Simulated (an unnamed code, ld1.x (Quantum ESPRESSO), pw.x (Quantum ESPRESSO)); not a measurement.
**From atom to crystal: TM potential for vanadium**

ld1.x (Quantum ESPRESSO) 7.5 input, shortened:

```
&input
   title='V', zed=23., rel=1, dft='PW', iswitch=3,
   config='[Ar] 3d3 4s1.75 4p0.25'
 /
 &inputp
   pseudotype=2, tm=.true., lloc=-1, rcloc=2.05,
   nlcc=.true., rcore=1.95
 /
3
4S  1  0   1.75   0.00  2.30  2.30  0.0
4P  2  1   0.25   0.00  2.90  2.90  0.0
3D  3  2   3.00   0.00  2.00  2.00  0.0
 &test
   configts(1)='3d3 4s1.75 4p0.25'
 /
```

Crystal test: bcc V in pw.x 7.5, no spin, 16³ k-points, Fermi–Dirac smearing 0.01 Ry, cutoffs 85/340 Ry. The reference is all-electron LAPW (unnamed code) with the same functional, mesh and smearing; V0 and B0 come from Birch–Murnaghan fits to the pressures at five volumes. Errors are pseudo minus all-electron; Δ is the rms difference of the E(V) curves that follow from these fits, minima aligned, over ±6 % about the mean V0. Mesh and smearing are coarse, so the numbers serve the comparison and aren't converged zero-temperature values; the lattice is a test structure that the element need not adopt.

```csv
V (Å³/atom),P all-electron (GPa),P pseudo (GPa)
11.850,13.47,8.11
12.162,7.15,2.28
12.474,1.53,-2.92
12.786,-3.47,-7.55
13.098,-7.92,-11.67
```

All-electron: a0 = 2.929 Å (V0 = 12.57 Å³/atom), B0 = 206.3 GPa.

Pseudopotential: mean pressure error (GPa): -4.50; a0 (Å): 2.908; a0 error (%): -0.72; B0 error (%): +0.1; Δ (meV/atom): 12.3. The largest radius (2.90 bohr) exceeds half the bond length (2.39 bohr), so the spheres overlap, which is one possible source of error among others. This is a poor potential for the solid. Atomic configuration tests: 3 of 9 tests not solved or not reliable. The logarithmic derivative shows an extra or strongly shifted pseudo pole above the reference energy (s near 0.01 Ry).

Q: At the middle volume, how do free energy and pressure move when the wave cutoff is lowered (ecutrho kept at four times it)?

A:

| cutoff (Ry) | shift of F (meV/atom) | shift of P (GPa) |
| --- | --- | --- |
| 38 | +3189.1 | -161.99 |
| 51 | +289.7 | -26.67 |
| 68 | +3.0 | -0.57 |

The 8 pw.x runs together took about 78 s on one core of a shared server CPU.
